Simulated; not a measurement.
**Levels of theory for Al₃As₂N (ordering on zincblende)**

All numbers come from a PAW code. Note: simulated data, non-magnetic, for a generated structure that need not be the stable one.

Al₃As₂N as one 6-atom ordering (Imm2) on the zincblende lattice, relaxed with r2SCAN. It is orthorhombic, Imm2 (No. 44); conventional cell a = 3.694 Å, b = 11.221 Å, c = 5.148 Å, 17.78 Å³ an atom. Around N lie 4 Al at 1.90–2.07 Å; around Al lie 2 N at 2.07 Å and 2 As at 2.44 Å; around As lie 4 Al at 2.40–2.46 Å; around Al lie 1 N at 1.90 Å and 3 As at 2.40–2.46 Å.

```cif
data_structure
_symmetry_space_group_name_H-M 'P 1'
_symmetry_Int_Tables_number 1
_cell_length_a 6.4430
_cell_length_b 6.4430
_cell_length_c 6.4430
_cell_angle_alpha 146.679
_cell_angle_beta 58.906
_cell_angle_gamma 132.909
_cell_volume 106.69
loop_
_atom_site_label
_atom_site_type_symbol
_atom_site_fract_x
_atom_site_fract_y
_atom_site_fract_z
_atom_site_occupancy
N1 N 0.99874 0.99874 0.00000 1
Al1 Al 0.18236 0.68236 0.50000 1
As1 As 0.33252 0.99539 0.33713 1
Al2 Al 0.64938 0.78906 0.86032 1
As2 As 0.65827 0.99539 0.66287 1
Al3 Al 0.92873 0.78906 0.13968 1
```

Relaxed lattice by functional, symmetry kept:

| functional | k mesh | a (Å) | b (Å) | c (Å) | volume (Å³/atom) |
| --- | --- | --- | --- | --- | --- |
| PBE | 8×8×8 | 3.725 | 11.315 | 5.183 | 18.21 |
| r2SCAN | 8×8×8 | 3.694 | 11.221 | 5.148 | 17.78 |

Band edges at fixed r2SCAN geometry:
```csv
level,k mesh,gap (eV),kind,edges,least direct gap (eV),rough cost
PBE,8×8×8,none (overlap 0.17),–,–,–,40 core-seconds
PBE+SOC,8×8×8,none (overlap 0.14),–,–,–,2.8 core-minutes
r2SCAN,8×8×8,0.24,indirect,X → Γ,0.33,70 core-seconds
HSE06,6×6×6,0.52,indirect,X → Γ,0.61,13 core-minutes
```
All runs use a smearing of 0.02 eV.
Wave cutoffs: 420 eV, 500 eV (r2SCAN).
Costs come from shared machines and give only the order; PBE's includes the band path. The runs had 4 threads of Arm Neoverse V2, on a shared host.

The HSE06 gap is indirect, 0.52 eV (X to Γ), below the direct gap of 0.61 eV at X. With PBE+SOC the bands overlap by 0.14 eV (counted from 1, band 44 peaks at X and band 45 bottoms out at Γ): no gap.

The levels disagree on the kind of gap: indirect with r2SCAN, HSE06; no gap with PBE, PBE+SOC.

Only the levels marked +SOC include spin-orbit coupling.

Where bands overlap the cell is a metal at that level, and these k meshes limit energies, forces and stress. Overlaps of a few tenths of an eV in semilocal functionals can be an artefact that a hybrid or GW lifts.
